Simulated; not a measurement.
# Gd2SeO2 (Ce2O2S type): which electronic and magnetic state is lowest, part 2 of 2

Aim: start Gd2SeO2 (Ce2O2S type) from several magnetic orders or shell fillings at one geometry and see which ends lowest.

DFT r²SCAN, scalar-relativistic, plane waves, PAW. The steps go on from the part before.

### 4 Small parallel starting moments

input.yaml

```yaml
crystal:
  lattice:
    - [3.8915141348, 0.0, 0.0]
    - [-1.9457570674, 3.3701501, 0.0]
    - [0.0, 0.0, 6.8771001136]
  atoms:
    - { symbol: Gd, position: [0.3333333333, 0.6666666667, 0.2898504774], spin: 0.5 }
    - { symbol: Gd, position: [0.6666666667, 0.3333333333, 0.7101495226], spin: 0.5 }
    - { symbol: O, position: [0.3333333333, 0.6666666667, 0.6249837525] }
    - { symbol: O, position: [0.6666666667, 0.3333333333, 0.3750162475] }
    - { symbol: Se, position: [0.0, 0.0, 0.0] }
basis:
  ecutwfc: 500
  ecutrho_ratio: 4
kpoints:
  mp_grid: { grid: [8, 8, 4] }
hamiltonian:
  xc: r2scan
scf:
  occupations: { method: gaussian, width: 0.05 }
output:
  forces: true
  stress: true
  eigenvalues: true
  populations: true
magnetization:
  spin_polarized: true
```

Run with:

```console
$ dft run input.yaml --threads 4 --pin off --max-ram 8192MiB --backend cpu --events-out ev --progress --plain --runs-dir out
```

Log:

```text
Warning: where an SCF of this run starts from atoms to list the orders of its open shells, Gd (sites 0, 1, from 0) starts with 6.64 μB on its 4f shell, in the place of the 0.50 μB that the deck gives it: an open f shell starts with all that it can hold by Hund's first rule. To start from spheres of the given moment, type scf.initial_density.shell_occupations: []
Warning: RAYON_NUM_THREADS=4 ignored (pool sized by the plan → 4); use --threads N
Gd: projections on atomic orbitals take those of the free atom [Kr 4d10] 4f7 5s2 5p6 5d1 6s2, of charge +0.00 (hamiltonian.pseudopotentials.projection_atoms); the dataset's partial waves leave at most 2.5e-4 of an orbital's norm unspanned inside its sphere
band count auto-derived: 44 (N_el = 64.0; filled up to band 32; 39 by the electrons, moments and atoms)
Engine: dft, aarch64-unknown-linux-gnu
Pseudopotentials: kind: paw
Pseudopotential: Gd, paw, valence charge 18, recommended cutoff 500 eV (meta_gga), Gd.paw
Pseudopotential: O, paw, valence charge 6, recommended cutoff 500 eV (meta_gga), O.paw
Pseudopotential: Se, paw, valence charge 16, recommended cutoff 500 eV (meta_gga), Se.paw
Functional definition: r2SCAN
  parameter k0 = 0.174
  parameter k1 = 0.065
  parameter a1 = 4.9479
  exchange = r2scan_x(k0 = k0, k1 = k1, a1 = a1)
  correlation = r2scan_c
Crystal: 5 atoms, lattice volume = 90.193 Å³
Basis set: ecut = 500 eV, 2287 PW (Γ), exchange–correlation on 120×120×216 points (64 copies of the dense FFT grid, shifted against one another)
Bands: 44, of which v1, the nominal top of the filled ones, is band 32 counted from 1 (31 counted from 0)
Symmetry: 12 space group operations
Space group: P-3m1 (ITA 164), of the structure as read, at distance tolerance 4.5e-5 Å
Magnetic group: BNS 164.85 (UNI 1315), of the structure as read, at distance tolerance 4.5e-5 Å
k-points: 35 of 256
Non-local potential: Gd, projectors of the file, l = 0: 3, l = 1: 2, l = 2: 2, l = 3: 3
Non-local potential: O, projectors of the file, l = 0: 2, l = 1: 2, l = 2: 1
Non-local potential: Se, projectors of the file, l = 0: 2, l = 1: 2, l = 2: 3, l = 3: 1
PAW form: soft (Blöchl's): semilocal exchange-correlation on the pseudo side does not see the compensation charge
PAW frozen core: Gd, regenerated for the run's functional (the file was generated under x = pbe(κ = 0.804, μ = 0.2195149727645171), c = pbe(β = 0.06672455060314922))
PAW frozen core: O, regenerated for the run's functional (the file was generated under x = pbe(κ = 0.804, μ = 0.2195149727645171), c = pbe(β = 0.06672455060314922))
PAW frozen core: Se, regenerated for the run's functional (the file was generated under x = pbe(κ = 0.804, μ = 0.2195149727645171), c = pbe(β = 0.06672455060314922))
PAW one-centre angular grid: Gd, 2702 points (default); XC on 224 Gauss nodes
PAW one-centre angular grid: O, 302 points (default); XC on 160 Gauss nodes
PAW one-centre angular grid: Se, 590 points (default); XC on 160 Gauss nodes
Initial density: superposition of atomic densities (chi_scale 0.1, normalization cell, long waves kept (reshape's long-wave potential 0.20 eV rms))
Starting moments: Σ|m| = 1 μB on 2 of 5 sites
Initial wavefunctions: pseudopotential atomic-orbital guess
Functional: x = r2scan, c = r2scan; τ floored in thin density (d = 2e-4 eV/Å³)
SCF iter   1: F=—  HF=-25318.911493 eV  |F-HF|=—  |Δ(HF+E_count)|=         —  Δρ=4.85e-2 (↑4.85e-2 ↓4.00e-2)  dr2=3.84e0  dr2_τ=7.69e-2  dr2_m=6.83e-1  M=14.000 μB ∫|m|=14.002 μB  β_m=1.00  ethr=3.10e-3  ⟨swp⟩=5.6  Hψ=11190  notcnv=0  defer=7
Mixer restart at iter 1: flushing history
preconditioner: auto → Resta (q_TF=auto, 2.577 Å⁻¹)  ε∞=6.1  [insulator: Δε(μ)=0.898 eV  Ē_g=12.209 eV  σ=0.050 eV  W_gap=1.00  n_scr=22 (ndim 8)  ℏωp=27.6 eV  f_vac=0.000  D(μ)=0.00/eV (n_scr^D=0)  ε∞_Penn≈6.1]
spin=Collinear: Resta preconditioning applied to the charge; magnetization (m = ρ↑ − ρ↓) channel mixes plain (no charge-response kernel on spin).
SCF iter   2: F=—  HF=-25318.440713 eV  |F-HF|=—  |Δ(HF+E_count)|=   4.71e-1  Δρ=1.98e-2 (↑1.98e-2 ↓1.94e-2)  dr2=1.14e0  dr2_τ=1.74e-2  dr2_m=1.99e-2  M=14.000 μB ∫|m|=14.002 μB  β_m=1.00  ethr=3.10e-3  ⟨swp⟩=3.1  Hψ=5646  notcnv=0  defer=298  κ⁻¹=1.0e0(r=1)
SCF iter   3: F=—  HF=-25318.633578 eV  |F-HF|=—  |Δ(HF+E_count)|=   1.93e-1  Δρ=1.34e-2 (↑1.28e-2 ↓1.34e-2)  dr2=5.65e-1  dr2_τ=4.31e-3  dr2_m=7.26e-4  M=14.000 μB ∫|m|=14.002 μB  β_m=1.00  ethr=1.79e-3  ⟨swp⟩=2.5  Hψ=3952  notcnv=0  defer=298  κ⁻¹=3.5e-2(r=2)
SCF iter   4: F=—  HF=-25319.127364 eV  |F-HF|=—  |Δ(HF+E_count)|=   4.94e-1  Δρ=5.81e-3 (↑5.46e-3 ↓5.81e-3)  dr2=1.38e-1  dr2_τ=5.65e-4  dr2_m=1.79e-4  M=14.000 μB ∫|m|=14.086 μB  β_m=1.00  ethr=8.82e-4  ⟨swp⟩=3.6  Hψ=5793  notcnv=0  defer=295  κ⁻¹=1.0e-2(r=3)
SCF iter   5: F=—  HF=-25319.240474 eV  |F-HF|=—  |Δ(HF+E_count)|=   1.13e-1  Δρ=3.01e-3 (↑2.75e-3 ↓3.01e-3)  dr2=3.99e-2  dr2_τ=2.11e-4  dr2_m=5.68e-5  M=14.000 μB ∫|m|=14.151 μB  β_m=1.00  ethr=2.16e-4  ⟨swp⟩=2.9  Hψ=5504  notcnv=0  defer=312  κ⁻¹=2.2e-3(r=4)
SCF iter   6: F=—  HF=-25319.235264 eV  |F-HF|=—  |Δ(HF+E_count)|=   5.21e-3  Δρ=1.17e-3 (↑1.09e-3 ↓1.17e-3)  dr2=6.02e-3  dr2_τ=5.32e-5  dr2_m=4.24e-5  M=14.000 μB ∫|m|=14.171 μB  β_m=1.00  ethr=6.23e-5  ⟨swp⟩=3.0  Hψ=5627  notcnv=0  defer=314  κ⁻¹=5.0e-4(r=5)
SCF iter   7: F=—  HF=-25319.233548 eV  |F-HF|=—  |Δ(HF+E_count)|=   1.72e-3  Δρ=7.91e-4 (↑7.91e-4 ↓7.83e-4)  dr2=1.77e-3  dr2_τ=2.10e-5  dr2_m=1.41e-6  M=14.000 μB ∫|m|=14.178 μB  β_m=1.00  ethr=9.40e-6  ⟨swp⟩=2.2  Hψ=5204  notcnv=0  defer=314  κ⁻¹=1.6e-4(r=6)
SCF iter   8: F=—  HF=-25319.235972 eV  |F-HF|=—  |Δ(HF+E_count)|=   2.42e-3  Δρ=5.88e-4 (↑4.74e-4 ↓5.88e-4)  dr2=6.89e-4  dr2_τ=7.11e-6  dr2_m=1.02e-5  M=14.000 μB ∫|m|=14.175 μB  β_m=1.00  ethr=2.77e-6  ⟨swp⟩=2.8  Hψ=4869  notcnv=0  defer=313  κ⁻¹=4.5e-5(r=7)
SCF iter   9: F=—  HF=-25319.236956 eV  |F-HF|=—  |Δ(HF+E_count)|=   9.84e-4  Δρ=3.03e-4 (↑2.55e-4 ↓3.03e-4)  dr2=1.92e-4  dr2_τ=1.58e-6  dr2_m=2.10e-6  M=14.000 μB ∫|m|=14.170 μB  β_m=1.00  ethr=1.08e-6  ⟨swp⟩=2.4  Hψ=4920  notcnv=0  defer=313  κ⁻¹=1.1e-5(r=8)
SCF iter  10: F=—  HF=-25319.237023 eV  |F-HF|=—  |Δ(HF+E_count)|=   6.60e-5  Δρ=9.12e-5 (↑9.12e-5 ↓6.74e-5)  dr2=1.25e-5  dr2_τ=3.24e-7  dr2_m=2.11e-6  M=14.000 μB ∫|m|=14.167 μB  β_m=1.00  ethr=2.99e-7  ⟨swp⟩=2.0  Hψ=4738  notcnv=0  defer=313  κ⁻¹=5.0e-6(r=8)
SCF iter  11: F=—  HF=-25319.237011 eV  |F-HF|=—  |Δ(HF+E_count)|=   1.20e-5  Δρ=4.21e-5 (↑3.20e-5 ↓4.21e-5)  dr2=2.92e-6  dr2_τ=7.36e-8  dr2_m=8.85e-8  M=14.000 μB ∫|m|=14.167 μB  β_m=1.00  ethr=1.95e-8  ⟨swp⟩=2.0  Hψ=4970  notcnv=0  defer=313  κ⁻¹=2.1e-6(r=8)
SCF iter  12: F=—  HF=-25319.237013 eV  |F-HF|=—  |Δ(HF+E_count)|=   2.21e-6  Δρ=2.36e-5 (↑2.26e-5 ↓2.36e-5)  dr2=9.93e-7  dr2_τ=2.12e-8  dr2_m=3.19e-9  M=14.000 μB ∫|m|=14.167 μB  β_m=1.00  ethr=4.56e-9  ⟨swp⟩=2.0  Hψ=4970  notcnv=0  defer=313  κ⁻¹=3.6e-6(r=8)
SCF iter  13: F=—  HF=-25319.237015 eV  |F-HF|=—  |Δ(HF+E_count)|=   2.47e-6  Δρ=1.51e-5 (↑1.51e-5 ↓9.13e-6)  dr2=3.67e-7  dr2_τ=7.38e-9  dr2_m=1.62e-8  M=14.000 μB ∫|m|=14.167 μB  β_m=1.00  ethr=1.55e-9  ⟨swp⟩=2.0  Hψ=4970  notcnv=0  defer=313  κ⁻¹=5.6e-6(r=8)
SCF iter  14: F=—  HF=-25319.237015 eV  |F-HF|=—  |Δ(HF+E_count)|=   6.67e-8  Δρ=4.08e-6 (↑4.08e-6 ↓3.57e-6)  dr2=3.27e-8  dr2_τ=4.30e-10  dr2_m=5.69e-10  M=14.000 μB ∫|m|=14.167 μB  β_m=1.00  ethr=5.73e-10  ⟨swp⟩=2.0  Hψ=4951  notcnv=0  defer=313  κ⁻¹=2.8e-6(r=8)
SCF iter  15: F=-25319.237015 eV  HF=-25319.237015 eV  |F-HF|=1.43e-8  |Δ(HF+E_count)|=   1.27e-8  Δρ=2.66e-6 (↑2.65e-6 ↓2.66e-6)  dr2=9.55e-9  dr2_τ=3.11e-10  dr2_m=3.28e-11  M=14.000 μB ∫|m|=14.168 μB  ethr=5.11e-11  ⟨swp⟩=10.2  Hψ=14383  notcnv=0
SCF 1 converged in 15 iterations: F = -25319.237015 eV  dr2 = 9.55e-9
this state was not tested for a lower state beside it, because the mixer in use, unlike msr1, does not test its closes by its own steps (another_mixer; see scf.mixing.algorithm and scf.lower_state_search)
SCF converged after 15 iterations
Magnetization: 14.0000 μB (39.0000 up, 25.0000 down)
Absolute magnetization: 14.1661 μB (∫|ρ↑−ρ↓|, with the PAW one-centre terms)
Spin contamination: 0.0235 ħ² per cell (⟨S²⟩ above its minimum at these occupations)
Per-site moments (μB) at R_I (Å): [(6.8616532667630885, 0.950707347257807), (6.861653266763087, 0.9507073472578067), (-0.025225689295163344, 0.950707347257807), (-0.02522568929516499, 0.9507073472578067), (-0.022919988649140296, 1.2389654486008268)]
Free energy (F): -25319.237015 eV
Harris-Foulkes:  -25319.237015 eV  (|F-HF|=1.43e-8)
Internal energy: -25319.237015 eV  (E = F + TS)
E sigma→0 (E₀):  -25319.237015 eV
Fermi energy:    12.770143 eV
--- Per-component energies (eV) ---
  E_band       = -352.107242
  E_kinetic    = 1281.613642
  E_local      = -6741.198507  (includes V_loc(G=0)·N_el)
  E_nonlocal   = 68.978173
  E_hartree    = 2967.745869
  E_xc         = -701.977521
  E_vxc        = -890.013759  (∫ρ·V_xc dr)
  E_paw        = -15180.643844  (= ΣΔE_a)
  E_vpaw       = -55.991924  (= ΣTr[D̂ρ^β])
  E_aug_tail   = 0.001818  (compensation charges beyond the density's cutoff)
  E_vtau       = 49.008992  (kinetic-family band-sum trace: ∫τ·v_τ [+ j·A + Jᵃ·Aᵃ] dr)
  E_ewald      = -7012.606644
  E_core_change = -1.150002  (= ΣΔE_core)
  E_smearing   = -0.000000  (= −TS)
  E_closure    = -0.000000  (closes the sum)
  Σ components = -25319.237015   (vs F -25319.237015, Δ=0.00e0)
--- Forces (eV/Å), atoms counted from 1 ---
  atom   1  Gd     0.00000000    -0.00000000     0.00060502
  atom   2  Gd    -0.00000000     0.00000000    -0.00060502
  atom   3  O     -0.00000000    -0.00000000     0.00508123
  atom   4  O      0.00000000     0.00000000    -0.00508123
  atom   5  Se    -0.00000000    -0.00000000     0.00000000
  max |Σ_I F_I| component: 3.70e-17 eV/Å
--- Stress (GPa, compression-positive) ---
       -0.024654       0.000000       0.000000
        0.000000      -0.024654      -0.000000
        0.000000       0.000000       0.020427
  P = ⅓ Tr σ = -0.0096 GPa (-0.096 kbar)
--- Band table (eV; the first three rows and the last of 70) ---
  k-point 0 ↑: bands = ["-35.1309", "-35.1283", "-35.1283", "-35.1013", "-35.1013", "-33.8841", "-33.8474", "-11.3021", "-10.5697", "-10.5697", "-10.4954", "-10.4954", "-10.4934", "-6.7085", "-6.5080", "-0.5950", "7.2070", "7.2094", "7.2094", "7.3314", "7.3620", "7.3620", "7.6946", "7.7729", "7.7729", "7.7851", "7.8037", "7.8037", "7.8214", "7.8246", "8.0562", "8.0562", "8.0754", "8.3639", "8.3639", "8.5799", "10.8171", "11.5396", "11.5396", "14.3509", "15.5228", "15.5228", "16.4522", "17.0077"]
  k-point 1 ↑: bands = ["-35.1309", "-35.1283", "-35.1283", "-35.1013", "-35.1013", "-33.8835", "-33.8480", "-11.2793", "-10.5694", "-10.5694", "-10.5285", "-10.4957", "-10.4957", "-6.7086", "-6.4787", "-0.6405", "7.1959", "7.1959", "7.2646", "7.3684", "7.3684", "7.3822", "7.6863", "7.7833", "7.7872", "7.7872", "7.8082", "7.8082", "7.8214", "7.8245", "7.9463", "7.9847", "7.9847", "8.4135", "8.4135", "8.8934", "10.4053", "11.5979", "11.5979", "14.6555", "15.6961", "15.6961", "16.3381", "16.6674"]
  k-point 2 ↑: bands = ["-35.1309", "-35.1283", "-35.1283", "-35.1013", "-35.1013", "-33.8829", "-33.8486", "-11.2544", "-10.5690", "-10.5690", "-10.5656", "-10.4961", "-10.4961", "-6.7084", "-6.4495", "-0.6858", "7.1832", "7.1832", "7.2747", "7.3741", "7.3741", "7.5304", "7.6373", "7.7822", "7.8051", "7.8051", "7.8207", "7.8207", "7.8215", "7.8244", "7.8419", "7.9153", "7.9153", "8.4490", "8.4490", "9.5318", "9.6574", "11.6599", "11.6599", "15.0890", "15.9343", "16.0307", "16.0307", "16.2098"]
  k-point 34 ↓: bands = ["-35.1360", "-35.1337", "-35.1336", "-35.1062", "-35.1060", "-30.2099", "-30.2028", "-9.7173", "-9.6434", "-8.3659", "-8.2331", "-8.0559", "-8.0186", "-5.1178", "-5.0451", "-0.1253", "7.2830", "7.7592", "7.9211", "8.5085", "8.5461", "9.4511", "9.5032", "9.9696", "10.1159", "14.4410", "14.7343", "14.7774", "14.8135", "14.8660", "14.8908", "14.8933", "14.9060", "14.9489", "14.9593", "15.0709", "15.0921", "15.1458", "15.1537", "15.7125", "16.2769", "17.3677", "17.5672", "18.6885"]
--- Löwdin populations: 5 sites ---
  site symbol       q [e]    m [muB]
     0     Gd     17.0586     7.0195
     1     Gd     17.0586     7.0195
     2      O      6.6548    -0.0140
     3      O      6.6548    -0.0140
     4     Se     16.4645    -0.0193
  spilling = 0.001698 (of n_electrons = 64.000000)
```

It took 21 s on 4 threads of Arm Neoverse V1, shared host; peak memory 0.84 GiB.

This gives: volume 18.039 Å³/atom, pressure -0.01 GPa, gap on the mesh 2.22 eV, moments in the atoms' spheres Gd 6.86 μB.

The typed moments are small, but the first cycle already holds 14.0 μB per cell: the program filled the open shells as in the free atom, so this is no test of a weak start.

### 5 The magnetic starts side by side

Energies have the smearing extrapolated to zero.

| start | from the base state (meV/atom) | gap (eV) | pressure (GPa) | moments in spheres (μB) |
| --- | --- | --- | --- | --- |
| ferromagnetic | 0.0 | 2.22 | -0.01 | Gd 6.86 |
| no spin polarisation | 3516.6 | metal | -1.51 | none |
| antiferromagnetic in the cell, signs +- | -1.9 | 2.53 | -0.07 | Gd 6.86, -6.86 |
| small parallel starting moments | 0.0 | 2.22 | -0.01 | Gd 6.86 |

### 6 Summary of results

The summary covers parts 1 to 2.

| quantity | value |
| --- | --- |
| lowest magnetic start | antiferromagnetic in the cell, signs +- |
| next in this table | 1.9 meV/atom higher |

In words: The lowest state comes from the start «antiferromagnetic in the cell, signs +-»; the next lies 1.9 meV/atom higher. At this cell, forbidding spin polarisation costs 3519 meV/atom. Only a few orders and starts were tried, so a lower state isn't excluded. No U or exact exchange acts on the open f shell of Gd, so the gap holds for this level alone and is likely too small. Spin–orbit coupling is left out, though the cell holds Gd; it splits the 4f levels.
